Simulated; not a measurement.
Consider a crystal of MnZnC₄N₄ in space group P-43m (No. 215), with Mn on 1a; Zn on 1b; C on 4e; N on 4e. A trial structure of MnZnC₄N₄ was built thus: two interpenetrating cyanide-bridged diamond nets.

These are results of DFT PBE, scalar-relativistic, plane waves, PAW, not measurements. Cutoff 420 eV, Γ-centred mesh, Gaussian smearing, collinear spin.

Formation energies are uncorrected and refer to the elements' standard structures at the same level (N₂ as a molecule).

Problem. Predict the relaxed structure.

Solution.

Space group P-43m (No. 215). a = 6.020 Å, b = 6.020 Å, c = 6.020 Å, α = 90.00°, β = 90.00°, γ = 90.00°
```
atom  site  symmetry       x       y       z
  Mn    1a      -43m  0.0000  0.0000  0.0000
  Zn    1b      -43m  0.5000  0.5000  0.5000
   C    4e       .3m  0.1997  0.1997  0.1997
   N    4e       .3m  0.3115  0.3115  0.3115
```

Mn has 4 C at 2.08 Å; around Zn lie 4 N at 1.97 Å; C is surrounded by 1 N at 1.17 Å and 1 Mn at 2.08 Å; around N lie 1 C at 1.17 Å and 1 Zn at 1.97 Å. Another local minimum with the same sites may exist.

Problem. And its energy and gap?

Solution. The energy over the elements is +0.281 eV/atom and the gap on the 6×6×6 mesh of the 10-atom cell is 2.13 eV. The net moment per atom is 0.50 μB and the moment by site is Mn 3.7 μB. The separate elements lie lower, so it is unstable against them.

The last run used collinear spin and Gaussian smearing of 0.02 eV. Kohn–Sham gaps at this level usually fall short of measured ones. The reference form of C is held partly by dispersion forces, which this level lacks. The magnetic state reached may not be the lowest. A structure relaxed within its symmetry needn't be a true minimum. Site moments count only spheres around the atoms; the net moment includes the space between them.

Wall-clock times with 10 atoms in the input, where recorded: PBE single point, 29 s; PBE cell relaxation (2 runs), 1.9 to 4 min each. They ran on one thread of Arm Neoverse V1. Launch command: `dft run input.yaml --threads 1 --pin off --max-ram 2560MiB --backend cpu --events-out ev --progress --plain --runs-dir out`. The times give a sense of scale, and aren't a controlled comparison. The hosts were shared, so the times are rough. The program was a development build.
